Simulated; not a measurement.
Input

```yaml
crystal:
  lattice:
    - [2.5537611755, 0.0, 0.0]
    - [0.0, 2.5537611755, 0.0]
    - [0.0, 0.0, 3.6115636895]
  atoms:
    - { symbol: Fe, position: [0.0, 0.0, 0.0], spin: 2.5 }
    - { symbol: Fe, position: [0.5, 0.5, 0.5], spin: -2.5 }
hamiltonian:
  xc: pbe
  pseudopotentials:
    kind: paw
    paw:
      Fe: "pseudopotentials/Fe.paw"
basis:
  ecutwfc: 420
  fft_grid_basis: typed
kpoints:
  mp_grid: { grid: [12, 12, 9], shift: [0, 0, 0] }
magnetization:
  spin_polarized: true
scf:
  occupations: { method: fermi_dirac, width: 0.05 }
relax:
  max_steps: 60
  f_tol: 0.01
  cell: {}
```

and its output:

```
Engine: dft, x86_64-unknown-linux-gnu
Pseudopotentials: kind: paw
Pseudopotential: Fe, paw, valence charge 16, recommended cutoff 420 eV (normal) 
Functional definition: PBE
  parameter kappa = 0.804
  parameter beta = 0.06672455060314922
  exchange = pbe_x(kappa = kappa, mu = beta*pi^2/3)
  correlation = pbe_c(beta = beta)
Crystal: 2 atoms, lattice volume = 23.554 Å³
Basis set: ecut = 420 eV, 481 PW (Γ), exchange–correlation on 36×36×50 points (8 copies of the dense FFT grid, shifted against one another)
Bands: 23, of which v1, the nominal top of the filled ones, is band 16 counted from 1 (15 counted from 0)
Symmetry: 16 space group operations
Space group: P4/mmm (ITA 123), of the structure as read, at distance tolerance 2.9e-5 Å
Magnetic group: BNS 123.350 (UNI 1010), of the structure as read, at distance tolerance 2.9e-5 Å
k-points: 140 of 1296
Non-local potential: Fe, projectors of the file, l = 0: 3, l = 1: 2, l = 2: 3, l = 3: 1
PAW form: soft (Blöchl's): semilocal exchange-correlation on the pseudo side does not see the compensation charge
PAW one-centre angular grid: Fe, 590 points (default); XC on 64 Gauss nodes
Initial density: superposition of atomic densities (chi_scale 0.1, normalization cell)
Starting moments: Σ|m| = 5 μB on 2 of 2 sites
Starting magnetic order: antiferromagnet; a translation exchanges its spin sublattices: spin-degenerate at every k-point
Initial wavefunctions: pseudopotential atomic-orbital guess
Functional: x = pbe(κ = 0.804, μ = 0.2195149727645171), c = pbe(β = 0.06672455060314922)
the translation (0.5, 0.5, 0.5) carries every atom to within crystal.symmetry.tolerance of an atom of its element with the starting moment reversed, but both spin channels are solved: the dense FFT box has an odd point count along it
SCF iter   1: F=—  HF=-8960.804150 eV  |F-HF|=—  |Δ(HF+E_count)|=         —  Δρ=7.00e-2 (↑7.00e-2 ↓7.00e-2)  dr2=2.80e0  dr2_m=9.45e-2  M=-0.000 μB ∫|m|=4.487 μB  β_m=0.30  ethr=3.10e-3  ⟨swp⟩=5.0  Hψ=24242  notcnv=0  defer=7
Mixer restart at iter 1: flushing history
SCF iter   2: F=—  HF=-8959.835606 eV  |F-HF|=—  |Δ(HF+E_count)|=   9.69e-1  Δρ=2.56e-2 (↑2.56e-2 ↓2.56e-2)  dr2=3.44e-1  dr2_m=3.39e-2  M=-0.000 μB ∫|m|=4.533 μB  β_m=0.37  ethr=3.10e-3  ⟨swp⟩=3.0  Hψ=12471  notcnv=0  defer=110
SCF iter   3: F=—  HF=-8960.127528 eV  |F-HF|=—  |Δ(HF+E_count)|=   2.92e-1  Δρ=9.78e-3 (↑9.78e-3 ↓9.78e-3)  dr2=9.88e-3  dr2_m=1.23e-2  M=-0.000 μB ∫|m|=4.486 μB  β_m=0.57  ethr=1.08e-3  ⟨swp⟩=2.0  Hψ=8030  notcnv=0  defer=108
SCF iter   4: F=—  HF=-8960.573349 eV  |F-HF|=—  |Δ(HF+E_count)|=         —  Δρ=2.90e-2 (↑2.90e-2 ↓2.90e-2)  dr2=5.85e-3  dr2_m=1.80e-1  M=0.000 μB ∫|m|=3.994 μB  β_m=0.57  ethr=3.09e-5  ⟨swp⟩=3.0  Hψ=14120  notcnv=0  defer=102
...
SCF iter   9: F=—  HF=-8960.810257 eV  |F-HF|=—  |Δ(HF+E_count)|=   3.53e-9  Δρ=9.04e-7 (↑8.00e-7 ↓9.04e-7)  dr2=1.00e-10  dr2_m=8.48e-11  M=-0.000 μB ∫|m|=3.222 μB  β_m=0.93  ethr=1.00e-12  ⟨swp⟩=2.6  Hψ=11544  notcnv=0
SCF iter  10: F=—  HF=-8960.810257 eV  |F-HF|=—  |Δ(HF+E_count)|=  1.15e-10  Δρ=5.54e-7 (↑5.54e-7 ↓4.81e-7)  dr2=1.46e-11  dr2_m=4.57e-11  M=-0.000 μB ∫|m|=3.222 μB  β_m=0.97  ethr=1.00e-12  ⟨swp⟩=2.1  Hψ=8373  notcnv=0
SCF iter  11: F=—  HF=-8960.810257 eV  |F-HF|=—  |Δ(HF+E_count)|=  2.18e-10  Δρ=6.42e-7 (↑6.34e-7 ↓6.42e-7)  dr2=6.13e-11  dr2_m=1.84e-11  M=0.000 μB ∫|m|=3.222 μB  β_m=0.98  ethr=1.00e-12  ⟨swp⟩=2.0  Hψ=8106  notcnv=0
SCF iter  12: F=—  HF=-8960.810257 eV  |F-HF|=—  |Δ(HF+E_count)|=  1.75e-10  Δρ=4.32e-7 (↑4.32e-7 ↓4.26e-7)  dr2=3.78e-11  dr2_m=1.09e-11  M=0.000 μB ∫|m|=3.222 μB  β_m=0.95  ethr=1.00e-12  ⟨swp⟩=1.1  Hψ=6467  notcnv=0
SCF iter  13: F=-8960.810257 eV  HF=-8960.810257 eV  |F-HF|=7.28e-12  |Δ(HF+E_count)|=  5.46e-11  Δρ=1.42e-7 (↑1.37e-7 ↓1.42e-7)  dr2=1.23e-11  dr2_m=4.32e-13  M=0.000 μB ∫|m|=3.222 μB  ethr=1.00e-12  ⟨swp⟩=4.0  Hψ=25254  notcnv=0
SCF 6 converged in 13 iterations: F = -8960.810257 eV  dr2 = 1.23e-11
relax step   6: F+E_penalty+E_count = -8960.81025664 eV  Δ(F+E_penalty+E_count) = +1.225e-3 eV  max|allowed force component| = 1.272e-29 eV/Å  Δτ_max = 0.0000 Å  P = +0.042 GPa  Ω = 21.583 Å³  stress off target by 4.43e-2 GPa  SCF on the basis re-selected at this cell (its energy is not comparable with the rows above)  (13 SCF iters)
basis re-selected at this cell: Δ(F+E_penalty+E_count) = +1.225e-3 eV, ΔP = +0.045 GPa vs the last step (what re-selecting the basis moved, of the pressure what is left beyond the Pulay correction that the steps carried, after the strain that the cell walked since its last selection, with what the two solves' SCF thresholds leave and, on support functions, any second-order correction that the steps lacked; it is no measure of the basis error at this ecutwfc). This SCF's stress stands 4.43e-2 GPa from its target on what of the cell is left free (relax.cell.stress_tol is 5.00e-2 GPa) and its largest allowed force component is 1.27e-29 eV/Å (relax.f_tol is 1.00e-2 eV/Å): within both
SCF converged after 13 iterations
Magnetization: 0.0000 μB (16.0000 up, 16.0000 down)
Absolute magnetization: 3.2224 μB (∫|ρ↑−ρ↓|, with the PAW one-centre terms)
Spin contamination: 1.1773 ħ² per cell (⟨S²⟩ above its minimum at these occupations)
Per-site moments (μB) at R_I (Å): [(1.5508287629056854, 0.9988293811586729), (-1.5508281901638972, 0.9988293811586729)]
Free energy (F): -8960.810257 eV
Harris-Foulkes:  -8960.810257 eV  (|F-HF|=7.28e-12)
Internal energy: -8960.789958 eV  (E = F + TS)
E sigma→0 (E₀):  -8960.800107 eV
Entropy (-TS):   -0.020298 eV (-10.149 meV/atom)
Fermi energy:    19.937966 eV
--- Per-component energies (eV) ---
  E_band       = -392.523058
  E_kinetic    = 705.029491
  E_local      = -3995.570008  (includes V_loc(G=0)·N_el)
  E_nonlocal   = 431.052607
  E_hartree    = 1682.773865
  E_xc         = -237.492893
  E_vxc        = -305.948021  (∫ρ·V_xc dr)
  E_paw        = -2729.141708  (= ΣΔE_a)
  E_vpaw       = -592.636447  (= ΣTr[D̂ρ^β])
  E_aug_tail   = 0.001557  (compensation charges beyond the density's cutoff)
  E_ewald      = -4817.442869
  E_smearing   = -0.020298  (= −TS)
  E_closure    = 0.000000  (closes the sum)
  Σ components = -8960.810257   (vs F -8960.810257, Δ=0.00e0)
--- Forces (eV/Å), atoms counted from 1 ---
  atom   1  Fe    -0.00000000    -0.00000000     0.00000000
  atom   2  Fe     0.00000000     0.00000000     0.00000000
  max |Σ_I F_I| component: 2.50e-29 eV/Å
--- Stress (GPa, compression-positive) ---
        0.041358       0.000000       0.000000
        0.000000       0.041358       0.000000
        0.000000       0.000000       0.044307
  P = ⅓ Tr σ = 0.0423 GPa (0.423 kbar)
--- Relaxed structure (5 steps of the walk, 5 accepted, 1 SCFs on fresh bases) ---
  F+E_penalty+E_count = -8960.81025664 eV   max|allowed force component| = 1.272e-29 eV/Å   (the final SCF, on the basis selected at the relaxed cell)
  cell:  # Å, volume = 21.5834 Å³
    - [2.4214045603846617, -3.099179136857426e-33, 0.0]
    - [-3.099179136857426e-33, 2.4214045603846617, 0.0]
    - [0.0, 0.0, 3.6811585482627303]
  atoms:
    - { symbol: Fe, position: [-9.073418793310704e-35, -1.1783660770533379e-35, 0.0] }
    - { symbol: Fe, position: [0.5, 0.5, 0.5] }
```

Launched by

```sh
dft run input.yaml --threads 1 --pin off --max-ram 3584MiB --backend cpu --events-out ev --progress --plain --runs-dir out
```

On 1 thread of Intel(R) Xeon(R) Platinum 8259CL CPU @ 2.50GHz (Skylake/Cascade Lake) (shared host) this took about 110 s of wall time and 100 s of CPU time.
